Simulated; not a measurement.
**ThNCl in the PbFCl-type structure**

Level of theory: DFT, PBE, scalar-relativistic, no spin polarisation; plane waves to 420 eV with PAW datasets, 6×6×4 k-mesh, Gaussian smearing of 0.05 eV; PAW files: the program's generated set soft_2.

```
Th N Cl
1.0
     4.09455    0.00000    0.00000
     0.00000    4.09455    0.00000
     0.00000    0.00000    7.04941
Th N Cl
2 2 2
Direct
  0.50000 0.00000 0.16378
  0.00000 0.50000 0.83622
  0.00000 0.00000 0.00000
  0.50000 0.50000 0.00000
  0.50000 0.00000 0.62302
  0.00000 0.50000 0.37698
```

The structure was built from a prototype; whether the compound forms in it isn't claimed.

At this volume the pressure is -0.07 GPa.

| Property | Result |
| --- | --- |
| Space group | P4/nmm (No. 129) |
| Volume | 19.70 Å³/atom |
| Band gap | 2.51 eV |
| Smallest direct gap | 2.82 eV |
| Bader charges | Th 2.41; N -1.64; Cl -0.76 e |
| f electrons (orthogonalised atomic orbitals) | Th 0.72 |
| Elastically stable | yes |

Question: What does PBE give for the Poisson's ratio?

Answer: 0.29.

Within 0.6 eV of the edges the projected states are 68 % N 2p at the top of the valence band and 62 % Th 5f at the bottom of the conduction band. The valence edge mixes anion p with metal states, so the bond is partly covalent and the gap isn't a plain transfer from N to Th.

Bader charges against formal ones: Th +2.41 (+4), N −1.64 (−3), Cl −0.76 (−1). The cations give up 60 % of the formal charge; Bader charges stay under formal ones because the anions' density reaches into the cations' basins, the more so the higher the formal charge and the softer the anion.

Kohn–Sham gaps of semilocal functionals lie under measured ones, often by a third or more. Scalar-relativistic only: spin–orbit splittings of the heavy atoms' levels are missing.

Wall time of the runs with 6 atoms in the input, where recorded: PBE single point, 18 s; PBE fixed-volume relaxation (7 runs), 10 to 25 s each; PBE elastic-constant run, 2 min. They ran on 4 threads (processor not recorded). Each time covers all that its run computed. The program was a development build.
